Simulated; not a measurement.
Elements on the sites of an ideal hcp lattice, at a guessed lattice constant:

```
Li Mg Al Si Ga
1.0
     4.52410    2.61199    0.00000
     0.00000    5.22398    4.82571
     4.52410   -2.61199    4.82571
Li Mg Al Si Ga
3 3 2 3 1
Direct
  0.04167 0.95833 0.29167
  0.54167 0.79167 0.45833
  0.54167 0.12500 0.12500
  0.04167 0.62500 0.62500
  0.95833 0.70833 0.04167
  0.45833 0.20833 0.54167
  0.95833 0.04167 0.70833
  0.45833 0.87500 0.87500
  0.04167 0.29167 0.95833
  0.54167 0.45833 0.79167
  0.45833 0.54167 0.20833
  0.95833 0.37500 0.37500
```

Cell and atoms were relaxed without symmetry on coarser meshes and computed once more. Method: DFT PBE, scalar-relativistic, plane waves, PAW.

Cutoff 420 eV; k points 7×6×5 on the computed 12-atom cell (Γ-centred); Gaussian smearing, width 0.10 eV; no spin polarisation.

The relaxation ran on 3×2×2 (shifted) and then 5×3×3 k points with a smearing of 0.1 eV, from sites shaken by 0.02 Å.

Q: What does the relaxation give?

A: A volume of 18.23 Å³/atom and no gap on the mesh. It lies 0.00 eV/atom above the elements' standard states (static lattices, no corrections for gases). The atoms leave their sites by 0.59 Å (root mean square) and 0.95 Å at most, and the cell stretches by up to 12.6 % at fixed volume, so the lattice hasn't survived.

```yaml
crystal:
  lattice:
    - [4.32487, 2.51290, 0.35379]
    - [0.13438, 5.56427, 4.44588]
    - [5.02185, -3.01985, 4.82996]
  atoms:
    - { symbol: Li, position: [0.21003, 0.89555, 0.27846] }
    - { symbol: Li, position: [0.55533, 0.73060, 0.50273] }
    - { symbol: Li, position: [0.41891, 0.25920, 0.09357] }
    - { symbol: Mg, position: [0.06020, 0.60906, 0.61697] }
    - { symbol: Mg, position: [0.91630, 0.75292, 0.06204] }
    - { symbol: Mg, position: [0.51280, 0.13007, 0.47071] }
    - { symbol: Al, position: [0.89354, 0.05236, 0.72018] }
    - { symbol: Al, position: [0.37297, 0.94235, 0.86437] }
    - { symbol: Si, position: [0.98200, 0.34967, 0.91349] }
    - { symbol: Si, position: [0.54829, 0.48365, 0.79218] }
    - { symbol: Si, position: [0.61035, 0.48280, 0.24723] }
    - { symbol: Ga, position: [0.92413, 0.31511, 0.44455] }
```

The final mesh leaves forces up to 0.15 eV/Å and stresses up to 0.9 GPa: the relaxation ran on a coarser mesh, so the cell's shape, its bonds and its energy belong partly to that mesh.

Cost: 2 runs of about 1.5 core-minutes in all (earlier runs that led there not counted), on AMD EPYC 9R45 (Zen 5) (shared hosts).